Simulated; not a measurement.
All numbers below come from DFT PBE, scalar-relativistic, plane waves, PAW. Settings: cutoff 420 eV, Γ-centred meshes spaced at most about 0.3 Å⁻¹, and about 0.25 Å⁻¹ or finer for metals (2π included), Gaussian smearing. No spin polarisation in the final relaxations.

These are static total energies at zero pressure. All come from trial cells, and lower structures may exist.

Question: Order these relaxed structures of Al by energy, lowest first, with the energy over the lowest of them.
A.

```cif
data_structure
_symmetry_space_group_name_H-M 'P6_3/mmc'
_symmetry_Int_Tables_number 194
_cell_length_a 2.8508
_cell_length_b 2.8508
_cell_length_c 4.7280
_cell_angle_alpha 90.000
_cell_angle_beta 90.000
_cell_angle_gamma 120.000
_cell_volume 33.28
loop_
_atom_site_label
_atom_site_type_symbol
_atom_site_symmetry_multiplicity
_atom_site_Wyckoff_symbol
_atom_site_fract_x
_atom_site_fract_y
_atom_site_fract_z
_atom_site_occupancy
Al1 Al 2 d 0.66667 0.33333 0.25000 1
```

B.

```cif
data_structure
_symmetry_space_group_name_H-M 'I4/mmm'
_symmetry_Int_Tables_number 139
_cell_length_a 3.4774
_cell_length_b 3.4774
_cell_length_c 2.8142
_cell_angle_alpha 90.000
_cell_angle_beta 90.000
_cell_angle_gamma 90.000
_cell_volume 34.03
loop_
_atom_site_label
_atom_site_type_symbol
_atom_site_symmetry_multiplicity
_atom_site_Wyckoff_symbol
_atom_site_fract_x
_atom_site_fract_y
_atom_site_fract_z
_atom_site_occupancy
Al1 Al 2 b 0.00000 0.00000 0.50000 1
```

C.

```cif
data_structure
_symmetry_space_group_name_H-M 'Pm-3m'
_symmetry_Int_Tables_number 221
_cell_length_a 2.7218
_cell_length_b 2.7218
_cell_length_c 2.7218
_cell_angle_alpha 90.000
_cell_angle_beta 90.000
_cell_angle_gamma 90.000
_cell_volume 20.16
loop_
_atom_site_label
_atom_site_type_symbol
_atom_site_symmetry_multiplicity
_atom_site_Wyckoff_symbol
_atom_site_fract_x
_atom_site_fract_y
_atom_site_fract_z
_atom_site_occupancy
Al1 Al 1 a 0.00000 0.00000 0.00000 1
```

Answer: A (0 meV/atom), B (42 meV/atom), C (340 meV/atom). Forms: A hcp type, P6_3/mmc; B I4/mmm; C simple cubic type, Pm-3m. Counting all near atoms (those within 1.25 times the shortest distance at each site; a plus sign parts nearer from farther groups): A has Al 12; B has Al 10+4; C has Al 6.

Cells relaxed within their symmetry can be saddle points. The P6_3/mmc cell of Al came from shaking the I4/mmm one. The part of the Crystallography Open Database at hand lists Al in space groups No. 225, 229; no cell shown has one of them. Some types were kept out of the candidates beforehand, so the set may lack a known form.

Run times: 3 of the runs behind this (PBE cell relaxation) took 8.6 s to 5.1 min of wall time each, on one thread of Arm Neoverse V1. Launch command: `dft run input.yaml --threads 1 --pin off --max-ram 2560MiB --backend cpu --events-out ev --progress --plain --runs-dir out`. The hosts were shared with other jobs. The program was a development build.
